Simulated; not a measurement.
CsCl-type ThTe

**The experiment.** The Crystallography Open Database holds a cell as deposited of cubic ThTe (space group Pm-3m), temperature not stated (1976): a = 3.824 Å, 27.96 Å³/atom.

Level of theory: DFT, PBE, scalar-relativistic, no spin polarisation; plane waves to 420 eV with PAW datasets, 10×10×10 k-mesh, Gaussian smearing of 0.05 eV; PAW files: the program's generated set soft_2.

```
CELL_PARAMETERS angstrom
3.85034 0.00000 0.00000
0.00000 3.85034 0.00000
0.00000 0.00000 3.85034
ATOMIC_POSITIONS crystal
Th 0.00000 0.00000 0.00000
Te 0.50000 0.50000 0.50000
```

The start was a prototype's sites filled with these elements; the Crystallography Open Database holds the compound in this structure.

The cell above was scaled in volume, its shape and atoms being fixed by the lattice's symmetry. Energies are counted from the cell above.

The cell is relaxed to zero pressure at this level.

```csv
V (Å³/atom),ΔE (meV/atom),P from the stress (GPa)
26.971,25.36,5.44
27.399,13.05,3.80
27.970,3.15,1.80
28.541,0.00,0.01
29.112,2.91,-1.60
29.683,11.25,-3.04
30.539,32.73,-4.92
31.395,63.49,-6.52
```

Problem. Do the energies and the pressures agree? Compare −ΔE/ΔV between neighbouring points (1 meV/Å³ = 0.1602 GPa) with the mean of their pressures.

Solution. 
| interval (Å³/atom) | −ΔE/ΔV (GPa) | mean P (GPa) |
| --- | --- | --- |
| 26.97 to 27.40 | 4.6 | 4.6 |
| 27.40 to 27.97 | 2.8 | 2.8 |
| 27.97 to 28.54 | 0.9 | 0.9 |
| 28.54 to 29.11 | -0.8 | -0.8 |
| 29.11 to 29.68 | -2.3 | -2.3 |
| 29.68 to 30.54 | -4.0 | -4.0 |
| 30.54 to 31.40 | -5.8 | -5.7 |
They differ by 0.04 GPa at most.

Problem. What do the two routes give for V0, B0 and B0′?

Solution. A third-order Birch–Murnaghan fit of the energies: V0 = 28.54 Å³/atom, B0 = 85 GPa, B0′ = 4.5. A polynomial of P in ln V, with B = −dP/d ln V at P = 0: V0 = 28.54 Å³/atom, B0 = 85 GPa, B0′ = 4.4.

B0·V0 = 84.9 GPa × 28.54 Å³ = 15.12 eV/atom sets the scale: near the minimum ΔE ≈ ½ B0 V0 x², with x = V/V0 − 1, and a pressure of 0.8 GPa squeezes the volume by about 1 %. At the ends of the curve: x = −5.5 % predicts 22.9 meV/atom and the run gives 25.4; x = +10.0 % predicts 75.6 meV/atom and the run gives 63.5. The curve is steeper than the parabola on the compressed side and flatter on the expanded side: the bulk modulus rises with pressure.

**Comparison.** The computed cell (3.850 Å, 28.54 Å³/atom) differs from the database's by +2.1 % in volume, about +0.7 % in length. PBE usually overestimates volumes by a few per cent. Spin–orbit coupling, left out, also moves the volume of such heavy elements' compounds.

For elements this heavy, spin–orbit coupling would shift levels and gaps; it isn't included here. The run is a metal.

Time and hardware: 8 of the runs behind this (PBE single point; inputs of 2 atoms) took 0.81 to 7.9 s of wall time each (median 0.96 s), on 2 threads (processor not recorded). Launch command: `dft run input.yaml --threads 2 --pin off --max-ram 2662MiB --backend cpu --events-out ev --progress --plain --runs-dir out`. The program was a development build.
